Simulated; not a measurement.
The cell is ZnHgTe2 as one 4-atom ordering (R3m) on the zincblende lattice; cell and atoms were relaxed with r2SCAN. The symmetry is R3m (No. 160, trigonal); conventional cell a = 4.480 Å, c = 22.034 Å, 31.92 Å³ an atom. Zn is surrounded by 4 Te at 2.64–2.71 Å; Hg is surrounded by 4 Te at 2.81–2.82 Å; Te is surrounded by 3 Zn at 2.71 Å and 1 Hg at 2.82 Å; Te is surrounded by 1 Zn at 2.64 Å and 3 Hg at 2.81 Å.

```
Zn Hg Te
1.0
     2.24017    1.29336    7.34482
    -2.24017    1.29336    7.34482
     0.00000   -2.58673    7.34482
Zn Hg Te
1 1 2
Direct
  0.00089 0.00089 0.00089
  0.49800 0.49800 0.49800
  0.37014 0.37014 0.37014
  0.88097 0.88097 0.88097
```

The questions ask for values computed with a plane-wave code on this geometry. The calculation is non-magnetic, and the structure need not be a phase that has been made.

Given (6×6×6 mesh): With PBE the gap closes, the bands meeting at Γ.

Problem. Estimate the gap with PBE+SOC on 6×6×6.

Solution. With PBE+SOC the valence top lies at Γ–T (0.33 of the way from Γ) and the conduction bottom at Γ, 0.06 eV higher; the smallest vertical gap, at Γ, is 0.19 eV. (With 0.02 eV of smearing so small a gap leaves both edges partly filled, and it could close between the points sampled.)

Problem. Estimate the gap with r2SCAN on 6×6×6.

Solution. With r2SCAN the gap is 0.36 eV and direct, at Γ.

Problem. How does the gap change from PBE to HSE06 (4×4×4)?

Solution. HSE06 gives a direct gap of 0.80 eV at Γ.

Problem. What do these levels agree on?

Solution. The levels disagree on the kind of gap: direct with r2SCAN, HSE06; indirect with PBE+SOC; zero gap with PBE.

Only the levels marked +SOC include spin-orbit coupling.

Gaps under 0.1 eV (PBE+SOC) can't be told from a closed one: the bands may be in normal order or already inverted, which a gap's size doesn't show.

Cost: 6 timed runs behind this (inputs of 4 atoms) took 31 s to 7.2 min of wall time each (median 2 min), on 2 threads of Arm Neoverse N1. Of these: PBE band structure, 31 s; r2SCAN single point, 37 s; PBE relaxation, 1.7 min; r2SCAN relaxation, 2.6 min; HSE06 single point, 7.2 min. Launch command: `dft run input.yaml --threads 2 --pin off --max-ram 2211MiB --backend cpu --events-out ev --progress --plain --runs-dir out`. The times give a sense of scale, and aren't a controlled comparison. The hosts were shared, so the times are rough. The program was a development build.
